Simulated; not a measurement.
**Strain and the gap of YN (zincblende)**

YN built on the zincblende prototype, relaxed with r2SCAN. Space group F-43m (No. 216), cubic; conventional cell a = 5.267 Å, 18.27 Å³ an atom. Around Y lie 4 N at 2.28 Å; around N lie 4 Y at 2.28 Å.

The axes x, y and z are those of this cell:
```xyz
2
Lattice="0.0000 2.6337 2.6337 2.6337 0.0000 2.6337 2.6337 2.6337 0.0000" Properties=species:S:1:pos:R:3 pbc="T T T"
Y     0.0000    0.0000    0.0000
N     1.3169    1.3169    1.3169
```

Unstrained: PBE gives an indirect gap of 2.075 eV, from W to Γ; the least direct gap is 2.215 eV at W. The r2SCAN gap is indirect, 2.508 eV (W to Γ), below the direct gap of 2.581 eV at W. With HSE06 the valence top lies at W and the conduction bottom at Γ, 3.055 eV higher; the smallest vertical gap, at W, is 3.252 eV. Meshes: PBE 8×8×8, r2SCAN 8×8×8, HSE06 6×6×6. Strains are changes of length per length. After each strain the atoms were relaxed again with r2SCAN within the symmetry that the strain leaves, so tilts or polar shifts that break it weren't tested; points keep the names that they have in the unstrained zone. The cell comes from a prototype generator: it can be a known phase or a hypothetical one. Spin polarisation is off.

Changes of the least gap in eV (an overlap counts as a negative gap):

| strain | volume change (%) | space group | PBE | r2SCAN | HSE06 | energy rise, r2SCAN (meV/atom) |
| --- | --- | --- | --- | --- | --- | --- |
| uniaxial +3.14 % along z | +3.1 | I-4m2 | -0.108 | -0.109 | – | 7.9 |
| epitaxial +1.47 % in the xy plane, free normal strain -2.42 % | +0.5 | I-4m2 | -0.076 | -0.073 | – | 1.8 |
| uniaxial +2.38 % along [111] | +2.4 | R3m | -0.062 | -0.064 | -0.069 | 6.2 |

Uniaxial +3.14 % along z, other directions held. r2SCAN: the gap goes from 2.508 to 2.399 eV (-0.109 eV). Stress change with r2SCAN, compression positive: xx -3.06, yy -3.06, zz -4.41 GPa.

Epitaxial +1.47 % in the xy plane, free normal strain -2.42 %. r2SCAN: the gap goes from 2.508 to 2.435 eV (-0.073 eV). Stress change with r2SCAN, compression positive: xx -0.97, yy -0.97, zz 0.00 GPa.

Uniaxial +2.38 % along [111], other directions held. HSE06: the gap goes from 3.055 to 2.986 eV (-0.069 eV). Stress change with r2SCAN, compression positive: xx -2.68, yy -2.68, zz -2.68, xy -0.92, xz -0.92, yz -0.92 GPa.

The meshes of the hybrids are coarse, so their gaps aren't converged to the digits shown.

Wall-clock times with 2 atoms in the input: PBE single point (4 runs), 0.8 to 1.6 s each; r2SCAN single point (4 runs), 2 to 3.8 s each; HSE06 single point (2 runs), 17 to 52 s each. They ran on 2 to 4 threads (processor not recorded). This isn't a like-for-like benchmark. The program was a development build.
